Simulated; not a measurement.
## LaAs (CsCl-type structure)

Level of theory: DFT, r²SCAN, scalar-relativistic, no spin polarisation; plane waves to 500 eV with PAW datasets, Γ-centred 10×10×10 mesh, 0.05 eV Gaussian smearing. The datasets are the program's generated set soft_2.

```
CELL_PARAMETERS angstrom
3.74312 0.00000 0.00000
0.00000 3.74312 0.00000
0.00000 0.00000 3.74312
ATOMIC_POSITIONS crystal
La 0.00000 0.00000 0.00000
As 0.50000 0.50000 0.50000
```

This is a trial structure; measured cells of the compound in the Crystallography Open Database are in space group Fm-3m (rock salt).

- Space group: Pm-3m (No. 221)
- Volume: 26.22 Å³/atom
- Band gap: zero (metallic)
- Bader charges: La 1.57; As -1.57 e
- Pressure derivative B0′: 4.2

(1) What does r²SCAN give for the density of states at the Fermi level?

(2) Estimate the bulk modulus (Birch–Murnaghan) at this level of theory (r²SCAN).

(3) Fill in the f electrons (orthogonalised atomic orbitals) (r²SCAN).

Answers:

(1) 0.23 states/(eV·atom).

(2) 71 GPa.

(3) La 0.25.

Formal charges La³⁺, As³⁻ balance and leave closed shells on every ion, yet the run finds no gap: the anions' valence bands overlap the cations' empty bands by 0.5 eV on the mesh. A better functional would shrink the overlap, but with one this large it would likely leave a semimetal or metal.

Bader charges against formal ones: La +1.57 (+3), As −1.57 (−3). The cations give up 52 % of the formal charge; Bader charges stay under formal ones because the anions' density reaches into the cations' basins, the more so the higher the formal charge and the softer the anion.

These numbers lack spin–orbit coupling. A displaced or strained copy of the relaxed cell lay 0.5 meV/atom lower, so on this mesh the structure isn't a minimum; in a metal a finer mesh can change so small a difference.

Time and hardware: 7 of the runs behind this (r2SCAN single point; inputs of 2 atoms) took 4.4 to 17 s of wall time each (median 4.7 s), on 2 threads of Arm Neoverse V1. Launch command: `dft run input.yaml --threads 2 --pin off --max-ram 2662MiB --backend cpu --events-out ev --progress --plain --runs-dir out`. The hosts were shared with other jobs. The program was a development build.
